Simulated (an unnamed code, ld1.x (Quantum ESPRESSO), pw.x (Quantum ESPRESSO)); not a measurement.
## Equation-of-state test of one ultrasoft potential (Re)

```json
{"Element": "Re", "Generator": "ld1.x (Quantum ESPRESSO) 7.5", "Type": "ultrasoft", "Functional": "PBE", "Relativity": "scalar-relativistic", "Frozen core": "[Kr] 4d10 4f14", "Valence charge": "15", "Reference configuration": "5s2 5p6 5d5 6s2 6p0", "Partial waves": "5s (bound): rcut 1.65, rcutus 1.75 bohr; 6s (bound): rcut 1.65, rcutus 1.75 bohr; 5p (bound): rcut 2.25, rcutus 2.40 bohr; 6p (bound, empty): rcut 2.25, rcutus 2.40 bohr; 5d (bound): rcut 1.55, rcutus 2.10 bohr; 5d channel at 2.55 Ry: rcut 1.55, rcutus 2.10 bohr", "Local potential": "all-electron potential smoothed inside 1.95 bohr (lloc = -1)", "Core correction": "Bessel-smoothed model core inside 1.85 bohr", "Augmentation charge": "PSQ, inside the norm-conserving radii"}
```

Crystal test: fcc Re in pw.x 7.5, no spin, 14³ k-points, Fermi–Dirac smearing 0.01 Ry, cutoffs 50/400 Ry. The reference is all-electron LAPW (unnamed code) with the same functional, mesh and smearing; V0 and B0 come from Birch–Murnaghan fits to the pressures at five volumes. Errors are pseudo minus all-electron; Δ is the rms difference of the E(V) curves that follow from these fits, minima aligned, over ±6 % about the mean V0. Mesh and smearing are coarse, so the numbers serve the comparison and aren't converged zero-temperature values; the lattice is a test structure that the element need not adopt.

| V (Å³/atom) | P all-electron (GPa) | P pseudo (GPa) |
| --- | --- | --- |
| 14.246 | 21.20 | 16.46 |
| 14.621 | 10.13 | 5.76 |
| 14.996 | 0.45 | -3.59 |
| 15.371 | -8.00 | -11.71 |
| 15.746 | -15.36 | -18.84 |

All-electron: a0 = 3.916 Å (V0 = 15.01 Å³/atom), B0 = 359.1 GPa.

Pseudopotential: mean pressure error (GPa): -4.07; a0 (Å): 3.901; a0 error (%): -0.38; B0 error (%): +1.5; Δ (meV/atom): 13.4. Atomic configuration tests: 1 of 7 tests not solved or not reliable.

Question: At the middle volume, how do free energy and pressure move when the wave cutoff is lowered (ecutrho held at 400 Ry)?

Answer:

| cutoff (Ry) | shift of F (meV/atom) | shift of P (GPa) |
| --- | --- | --- |
| 22 | +230.4 | -7.80 |
| 30 | +54.3 | -1.78 |
| 40 | +5.1 | +0.22 |

The run at the middle volume (104 k-points, 9 iterations) took about 17 s on one core of a shared host (Neoverse-V1, 32 threads, 247 GiB, load 22).
